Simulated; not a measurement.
# Energy ranking of CaF structures

Computed with an electronic-structure code, DFT PBE, scalar-relativistic, plane waves, PAW. Settings: cutoff 420 eV, Γ-centred meshes spaced at most about 0.3 Å⁻¹, and about 0.25 Å⁻¹ or finer for metals (2π included), Gaussian smearing. No spin polarisation.

Energies over the elements count from the elements' standard structures at the same level (F₂ as a molecule), with no fitted energy shifts.

These are static total energies at zero pressure. Larger cells and other orderings weren't all tried, so the list isn't exhaustive. The k mesh leaves some 4 meV/atom of noise in the energy of each metallic cell. No dispersion correction is applied, so the spacing and binding between layers, chains or molecules are poorly described (P4/mmm at 71.6 Å³/atom), and this can change margins and order among such cells. In F-43m, Cmmm, P4/mmm at 34.6 Å³/atom, Fm-3m, Pm-3m an odd number of electrons in the primitive cell allows no gap without spin; a larger cell or a magnetic state could open one. A magnetic state wasn't ruled out in cells without spin, among them P4/nmm, P-3m1, R-3m, F-43m, P6_3mc and others.

Invented guesses were relaxed alike, and ends that match in structure were merged. ΔE counts from the first row. Coordination counts F atoms around Ca (those within 1.25 times the shortest such distance or 1.15 times the sum of covalent radii; the shortest distance is added where it is long for a bond; a slash parts the counts of unlike sites). The ends were matched against large subsets of the Crystallography Open Database and the Materials Project, so a missing match doesn't prove that a structure is unreported.

```
 #                                        reached from               type and space group  atoms  Å³/atom       coordination  ΔE (meV/atom)  gap on mesh (eV)  in databases                                                                                                             checks
 1  a relaxed cell, shaken at random and relaxed again         litharge, P4/nmm (No. 129)      4     22.1               Ca 4              0              0.00      no match  phonons real on a 2×2×1 q mesh, imaginary between its points (to 16i cm⁻¹, which can come from the interpolation)
 2  a relaxed cell, shaken at random and relaxed again                    P-3m1 (No. 164)      4     20.7               Ca 4             69              0.00      no match                                                                                                                  -
 3                                    ScCl type (R-3m)                     R-3m (No. 166)      4     21.4               Ca 4             88              0.00      no match                                                                                                                  -
 4        FeSi (B20) type (P2_13), changed on relaxing       zinc blende, F-43m (No. 216)      2     22.1               Ca 4            319              0.00      no match                                                                                                                  -
 5                              wurtzite type (P6_3mc)         wurtzite, P6_3mc (No. 186)      4     21.9               Ca 4            328              0.00      no match                                                                                                                  -
 6                                         random cell                      Cmmm (No. 65)      2     23.2               Ca 4            370              0.00      no match                                                                                                                  -
 7                                         random cell                   P4/mmm (No. 123)      2     34.6               Ca 2            440              0.00      no match                                                                                                                  -
 8                                    BaO type (Fm-3m)         rock salt, Fm-3m (No. 225)      2     18.7               Ca 6            600              0.00      no match                                                                                                                  -
 9                                   NdAu type (Pm-3m)  caesium chloride, Pm-3m (No. 221)      2     19.2    Ca 8 from 2.9 Å           1037              0.00      no match                                                                                                                  -
10                                         random cell                   P4/mmm (No. 123)      4     71.6  Ca 2/8 from 4.4 Å           1265              0.00      no match                                                                                                                  -
```

The lowest: Space group P4/nmm (No. 129), tetragonal, a = 3.939 Å, c = 5.702 Å. Around Ca lie 4 F at 2.36 Å; around F lie 4 Ca at 2.36 Å and 4 F at 2.79 Å. Its energy over the elements is −2.89 eV/atom. It lies below the elements, which doesn't yet make it stable against other compounds or structures. An observed structure of this formula, if there is one, may be missing.

```xyz
4
Lattice="3.9393 0.0000 0.0000 0.0000 3.9393 0.0000 0.0000 0.0000 5.7020" Properties=species:S:1:pos:R:3 pbc="T T T"
Ca    1.9697    0.0000    4.4092
Ca    0.0000    1.9697    1.2928
F     0.0000    0.0000    0.0000
F     1.9697    1.9697    0.0000
```

The second: Space group P-3m1 (No. 164), trigonal, a = 3.851 Å, c = 6.461 Å. Ca is surrounded by 4 F at 2.37–2.45 Å; F has 4 Ca at 2.37–2.45 Å and 3 F at 2.76 Å. Counting F atoms around Ca, the first and the second both have Ca 4. Shaken at random and relaxed again, row 9 falls into row 1, 1.04 eV/atom lower, so it is a saddle point or a shallow minimum. Cells without such a test can be saddle points.

```cif
data_structure
_symmetry_space_group_name_H-M 'P-3m1'
_symmetry_Int_Tables_number 164
_cell_length_a 3.8507
_cell_length_b 3.8507
_cell_length_c 6.4611
_cell_angle_alpha 90.000
_cell_angle_beta 90.000
_cell_angle_gamma 120.000
_cell_volume 82.97
loop_
_atom_site_label
_atom_site_type_symbol
_atom_site_symmetry_multiplicity
_atom_site_Wyckoff_symbol
_atom_site_fract_x
_atom_site_fract_y
_atom_site_fract_z
_atom_site_occupancy
Ca1 Ca 2 d 0.66667 0.33333 0.24750 1
F1 F 2 d 0.66667 0.33333 0.62607 1
```

Some candidate types were left out of the draw beforehand, so a known form may be missing.

Calcium monofluoride favours open, four-coordinate arrangements over rock salt and caesium chloride, the reverse of what packing of simple ions would suggest. Coordination alone doesn't set the order, though: the four-coordinate cells themselves spread over 370 meV/atom, and the two-coordinate cell at 440 meV/atom still lies below rock salt. Fluorine takes only one of calcium's two valence electrons. In the two lowest structures the fluorine lies inside slabs with calcium on both faces, so the remaining electron can probably spread between facing calcium layers, in states of Ca 4s and 3d character, away from the fluoride ions. The absence of a gap even in cells with an even electron count suggests delocalised metallic bonding rather than closed-shell Ca–Ca pairs.

The energy of −2.89 eV/atom over the elements mainly reflects strong ionic Ca–F bonding. It doesn't make monovalent calcium a likely bulk state: CaF is familiar as a gas-phase molecule, whereas the solid would be expected to disproportionate into calcium metal and the very stable difluoride.
